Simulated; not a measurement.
Crystal: SiC.

```
CELL_PARAMETERS angstrom
0.00000 2.41751 2.41751
2.41751 0.00000 2.41751
2.41751 2.41751 0.00000
ATOMIC_POSITIONS crystal
Si 0.00000 0.00000 0.00000
C 0.50000 0.50000 0.50000
```

The cell was built by a generator and needn't be a form met in nature.

Program: an electronic-structure code. Alike in all runs: task band structure; potentials or basis built-in PAW; no spin polarisation; cell as given; k mesh 10 × 10 × 10; smearing fermi-dirac 0.05 eV.

**Question.** Order these runs on this cell by their pressure, lowest first.
A. level r2SCAN; cutoff (eV) 500
B. level LDA; cutoff (eV) 420
C. level BLYP; cutoff (eV) 420
D. level RPBE; cutoff (eV) 420

**Answer.** B (-42.5 GPa), A (-40.7 GPa), D (-36.9 GPa), C (-31.7 GPa).

Caveats: the pressure on the cell as given is tens of GPa; the PAW data sets come from PBE, with cores solved anew for the run's functional, which leaves a small shift of forces and pressure.

Runs at the PBE level aren't shown here.

Time and hardware: 4 timed runs behind this (inputs of 2 atoms) took 0.85 to 2.5 s of wall time each, on 2 threads of Arm Neoverse V2. The hosts were shared with other jobs. The program was a development build.
